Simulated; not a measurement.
YbBiOF, a cell with some sites substituted

```
O Bi F Yb
1.0
     2.68172    2.70148   -0.00908
     2.69412   -2.71388   -0.00625
     0.03887    0.00719  -13.61607
O Bi F Yb
2 2 2 2
Direct
  0.28622 0.22359 0.99314
  0.79225 0.76917 0.00040
  0.20291 0.74984 0.90982
  0.67299 0.24668 0.08936
  0.28675 0.26867 0.49610
  0.77481 0.77179 0.49256
  0.29387 0.77468 0.58857
  0.75427 0.13568 0.40361
```

The numbers come from plane-wave PAW DFT: PBE, with U_eff = 4.84 eV on Yb f (all-electron-ortho-atomic projectors), collinear spin, 420 eV, 5×5×2 (shifted by 0.5, 0.5, 0.5 steps) k points, fermi-dirac occupations (width 0.1 eV). Nothing was relaxed.

The state carries no moments; the state need not be the lowest.

Question: Which element gives electrons and which takes them?

Answer: Bader charges in e: Yb +0.89 to +0.95, Bi +1.11 to +1.24, O -1.20, F -0.91 to -0.87. In the mean Bi gives up most and O takes most.

Question: Describe some of the short contacts.

Answer: F–Yb at 1.84 Å: least valence density 1.12 e/Å³ and ELF 0.23 there. O–Bi at 1.98 Å: least valence density 0.92 e/Å³ and ELF 0.29 there. Both are smooth PAW fields, read partly inside the augmentation spheres.

Question: Is there a gap?

Answer: It is a metal, with about 2.7 states/eV a cell as the mean within 0.25 eV of the Fermi level, mostly Bi p (47 %) and Yb d (22 %).

Question: Is the cell too large or too small?

Answer: The pressure is 12.9 GPa (compression positive), so with the atoms held at these fractions the cell would first expand; the forces are large, so a full relaxation may end otherwise. The principal stresses 7.8, 12.5, 18.4 GPa differ, so its shape would change too.

Origin: a cell with some sites substituted, so it need not be a known compound. Caveats: the input typed no starting moments; the k mesh is coarse if the cell is a metal; atoms or cell far from equilibrium.

It took 2.3 min on 1 thread of Arm Neoverse V2 (shared host), peak memory 0.83 GiB, starting from a saved density. The time holds forces, stress, Bader, DOS, ELF.
